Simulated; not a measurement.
The calculation used DFT PBE, scalar-relativistic, plane waves, PAW. All cells share a 420 eV cutoff and Γ-centred k meshes spaced about 0.3 Å⁻¹ or finer (0.25 for metals, 2π included). Collinear spin where magnetic atoms keep a moment.

These relaxed cells of Ti3SiPd2 both derive from the fcc lattice, more or less distorted, and differ in how Ti, Si and Pd are arranged on its sites.

Cell 1. (no moments)

```cif
data_structure
_symmetry_space_group_name_H-M 'P4/mmm'
_symmetry_Int_Tables_number 123
_cell_length_a 2.8219
_cell_length_b 2.8219
_cell_length_c 11.4462
_cell_angle_alpha 90.000
_cell_angle_beta 90.000
_cell_angle_gamma 90.000
_cell_volume 91.15
loop_
_atom_site_label
_atom_site_type_symbol
_atom_site_symmetry_multiplicity
_atom_site_Wyckoff_symbol
_atom_site_fract_x
_atom_site_fract_y
_atom_site_fract_z
_atom_site_occupancy
Ti1 Ti 2 h 0.50000 0.50000 0.15719 1
Ti2 Ti 1 d 0.50000 0.50000 0.50000 1
Si1 Si 1 a 0.00000 0.00000 0.00000 1
Pd1 Pd 2 g 0.00000 0.00000 0.33284 1
```

Cell 2. (no moments)

```cif
data_structure
_symmetry_space_group_name_H-M 'P4mm'
_symmetry_Int_Tables_number 99
_cell_length_a 2.8789
_cell_length_b 2.8789
_cell_length_c 11.1674
_cell_angle_alpha 90.000
_cell_angle_beta 90.000
_cell_angle_gamma 90.000
_cell_volume 92.56
loop_
_atom_site_label
_atom_site_type_symbol
_atom_site_symmetry_multiplicity
_atom_site_Wyckoff_symbol
_atom_site_fract_x
_atom_site_fract_y
_atom_site_fract_z
_atom_site_occupancy
Ti1 Ti 1 a 0.00000 0.00000 0.66121 1
Ti2 Ti 1 a 0.00000 0.00000 0.31783 1
Ti3 Ti 1 b 0.50000 0.50000 0.83476 1
Si1 Si 1 b 0.50000 0.50000 0.16410 1
Pd1 Pd 1 a 0.00000 0.00000 0.02772 1
Pd2 Pd 1 b 0.50000 0.50000 0.49439 1
```

Q: Which ordering is lower in energy, and by how much?

A: Cell 1 (P4/mmm) is lower; cell 2 (P4mm) lies 51 meV/atom higher. Cell 1, 15.2 Å³/atom, no gap on its mesh: around Ti on a site of symmetry 4mm lie 4 Si at 2.69 Å, 4 Ti at 2.82 Å and 4 Pd at 2.83 Å; Ti on a site of symmetry 4/mmm is surrounded by 8 Pd at 2.76 Å and 4 Ti at 2.82 Å; around Si lie 8 Ti at 2.69 Å and 4 Si at 2.82 Å; around Pd lie 8 Ti at 2.76–2.83 Å and 4 Pd at 2.82 Å. Cell 2, 15.4 Å³/atom, no gap on its mesh: around Ti on its first site lie 4 Pd at 2.76 Å and 8 Ti at 2.81–2.88 Å; Ti on its second site has 4 Si at 2.66 Å, 4 Pd at 2.83 Å, 4 Ti at 2.88 Å and 1 Pd at 3.24 Å; Si has 4 Pd at 2.54 Å, 4 Ti at 2.66 Å and 4 Si at 2.88 Å; Pd on its first site has 4 Si at 2.54 Å, 4 Pd at 2.88 Å, 4 Ti at 2.96 Å and 1 Ti at 3.24 Å; 2 more sites not described.

Trial moments fell under 0.15 μB along the way in P4mm; another start might hold them. With atoms moved at random, cell 1 came back. Cell 2 had no clear such test and can be a saddle point. Other orderings may lie lower.

Wall time of the runs, where recorded: PBE single point (6 atoms), 18 s on one thread; PBE cell relaxation (2 runs, 6 atoms), 46 to 56 s each on one thread; PBE phonon run, 17 min on 3 threads. They ran on Intel Xeon 6975P-C (Granite Rapids). Launch command of the longest: `dft run input.yaml --threads 3 --pin off --max-ram 7680MiB --backend cpu --events-out ev --progress --plain --runs-dir out`. The times give a sense of scale, and aren't a controlled comparison. The hosts were shared, and the program was a development build.
